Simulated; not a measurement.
Method: DFT PBE, scalar-relativistic, plane waves, PAW. All cells share a 420 eV cutoff and Γ-centred k meshes spaced at most about 0.3 Å⁻¹ (about 0.25 or finer for metals, 2π included). No spin polarisation.

All energies are static (0 K, no zero-point motion).

Task: Which of these relaxed structures of As3Ru is the lowest in energy?
A.

```xyz
4
Lattice="0.0000 3.2139 3.2139 3.2139 0.0000 3.2139 3.2139 3.2139 0.0000" Properties=species:S:1:pos:R:3 pbc="T T T"
As    3.2139    3.2139    3.2139
As    1.6070    1.6070    1.6070
As    4.8209    4.8209    4.8209
Ru    0.0000    0.0000    0.0000
```

B.

```xyz
8
Lattice="6.5328 0.0000 0.0000 -3.2664 5.6576 0.0000 0.0000 0.0000 4.1495" Properties=species:S:1:pos:R:3 pbc="T T T"
As    3.2664    3.4235    1.0374
As   -1.3317    4.5406    3.1121
As    1.9347    1.1170    1.0374
As    0.0000    2.2340    3.1121
As    4.5981    1.1170    1.0374
As    1.3317    4.5406    3.1121
Ru    0.0000    3.7717    1.0374
Ru    3.2664    1.8859    3.1121
```

Result: B. The other, A, lies 98 meV/atom higher. Forms: B P6_3/mmc; A BiF3 (D0_3) type, Fm-3m. Counting As atoms around Ru (those within 1.25 times the shortest such distance or 1.15 times the sum of covalent radii; a plus sign parts nearer from farther groups): B has Ru 6; A has Ru 8+6. Both come from invented guesses. The lowest form computed isn't among them: it has space group Cmcm (No. 63), 23.4 Å³/atom and lies 291 meV/atom below the best shown. Even the lowest of the cells shown lies +0.30 eV/atom against the elements.

Cells relaxed within their symmetry can be saddle points. Some structure types and database cells were kept out of the candidates from the start, so a known form may be missing.
